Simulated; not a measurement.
An input:

```yaml
crystal:
  lattice:
    - [0.0, 2.2317369089, 2.2317369089]
    - [2.2317369089, 0.0, 2.2317369089]
    - [2.2317369089, 2.2317369089, 0.0]
  atoms:
    - { symbol: Mg, position: [0.0, 0.0, 0.0] }
hamiltonian:
  xc: pbe
  pseudopotentials:
    kind: paw
    paw:
      Mg: "pseudopotentials/Mg.paw"
basis:
  ecutwfc: 420
  fft_grid_basis: typed
kpoints:
  mp_grid: { grid: [14, 14, 14], shift: [0, 0, 0] }
magnetization:
  spin_polarized: false
scf:
  occupations: { method: fermi_dirac, width: 0.1 }
  lower_state_search: "off"
output:
  stress: true
```

Output

```
Engine: dft, x86_64-unknown-linux-gnu
Pseudopotentials: kind: paw
Pseudopotential: Mg, paw, valence charge 10, recommended cutoff 420 eV (normal) 
Functional definition: PBE
  parameter kappa = 0.804
  parameter beta = 0.06672455060314922
  exchange = pbe_x(kappa = kappa, mu = beta*pi^2/3)
  correlation = pbe_c(beta = beta)
Crystal: 1 atoms, lattice volume = 22.231 Å³
Basis set: ecut = 420 eV, 411 PW (Γ)
Bands: 9, of which v1, the nominal top of the filled ones, is band 5 counted from 1 (4 counted from 0)
Symmetry: 48 space group operations
Space group: Fm-3m (ITA 225), of the structure as read, at distance tolerance 2.8e-5 Å
k-points: 104 of 2744
Non-local potential: Mg, projectors of the file, l = 0: 3, l = 1: 2, l = 2: 1
PAW form: soft (Blöchl's): semilocal exchange-correlation on the pseudo side does not see the compensation charge
PAW one-centre angular grid: Mg, 110 points (default); XC on 64 Gauss nodes
Initial density: superposition of atomic densities (neutral atoms: chi_scale 0, normalization atom), corrected by the library's trained network
Initial wavefunctions: pseudopotential atomic-orbital guess
Functional: x = pbe(κ = 0.804, μ = 0.2195149727645171), c = pbe(β = 0.06672455060314922)
SCF iter   1: F=—  HF=-1923.795551 eV  |F-HF|=—  |Δ(HF+E_count)|=         —  Δρ=4.46e-4  dr2=1.70e-5  ethr=1.77e-3  ⟨swp⟩=5.4  Hψ=6538  notcnv=0
SCF iter   2: F=—  HF=-1923.795674 eV  |F-HF|=—  |Δ(HF+E_count)|=   1.23e-4  Δρ=2.48e-4  dr2=4.93e-6  ethr=1.70e-7  ⟨swp⟩=2.8  Hψ=2377  notcnv=0
SCF iter   3: F=—  HF=-1923.795680 eV  |F-HF|=—  |Δ(HF+E_count)|=   5.97e-6  Δρ=6.59e-5  dr2=3.58e-7  ethr=4.93e-8  ⟨swp⟩=2.0  Hψ=1354  notcnv=0
iter 4 did not close the SCF: its close was put off for the readings that it lacked (scf_convergence_deferred on its scf_iter line)
SCF iter   4: F=-1923.795680 eV  HF=-1923.795680 eV  |F-HF|=5.93e-8  |Δ(HF+E_count)|=   7.68e-8  Δρ=2.20e-5  dr2=3.94e-8  ethr=3.58e-9  ⟨swp⟩=2.0  Hψ=1457  notcnv=0
iter 5 did not close the SCF: its close was put off for the readings that it lacked (scf_convergence_deferred on its scf_iter line)
SCF iter   5: F=-1923.795680 eV  HF=-1923.795680 eV  |F-HF|=1.82e-9  |Δ(HF+E_count)|=   3.41e-8  Δρ=4.81e-6  dr2=2.58e-9  ethr=3.94e-10  ⟨swp⟩=2.0  Hψ=1362  notcnv=0
SCF iter   6: F=-1923.795680 eV  HF=-1923.795680 eV  |F-HF|=5.84e-11  |Δ(HF+E_count)|=   1.09e-9  Δρ=6.68e-7  dr2=6.08e-11  ethr=2.58e-11  ⟨swp⟩=1.9  Hψ=2883  notcnv=0
SCF 1 converged in 6 iterations: F = -1923.795680 eV  dr2 = 6.08e-11
SCF converged after 6 iterations
Free energy (F): -1923.795680 eV
Harris-Foulkes:  -1923.795680 eV  (|F-HF|=5.84e-11)
Internal energy: -1923.782927 eV  (E = F + TS)
E sigma→0 (E₀):  -1923.789303 eV
Entropy (-TS):   -0.012754 eV (-12.754 meV/atom)
Fermi energy:    5.894242 eV
--- Per-component energies (eV) ---
  E_band       = -354.432560
  E_kinetic    = 75.058932
  E_local      = -1607.761855  (includes V_loc(G=0)·N_el)
  E_nonlocal   = 95.746397
  E_hartree    = 573.739974
  E_xc         = -28.545008
  E_vxc        = -36.830405  (∫ρ·V_xc dr)
  E_paw        = -292.458512  (= ΣΔE_a)
  E_vpaw       = -28.125364  (= ΣTr[D̂ρ^β])
  E_aug_tail   = -0.000003  (compensation charges beyond the density's cutoff)
  E_ewald      = -739.562851
  E_smearing   = -0.012754  (= −TS)
  E_closure    = -0.000000  (closes the sum)
  Σ components = -1923.795680   (vs F -1923.795680, Δ=0.00e0)
--- Stress (GPa, compression-positive) ---
        1.576896      -0.000000      -0.000000
        0.000000       1.576896      -0.000000
        0.000000      -0.000000       1.576896
  P = ⅓ Tr σ = 1.5769 GPa (15.769 kbar)
```

Command:

```sh
dft run input.yaml --threads 1 --pin off --max-ram 3584MiB --backend cpu --events-out ev --progress --plain --runs-dir out
```

On 1 thread of Intel(R) Xeon(R) Platinum 8259CL CPU @ 2.50GHz (Skylake/Cascade Lake) (shared host) this took about 2.2 s of wall time and 2.1 s of CPU time.
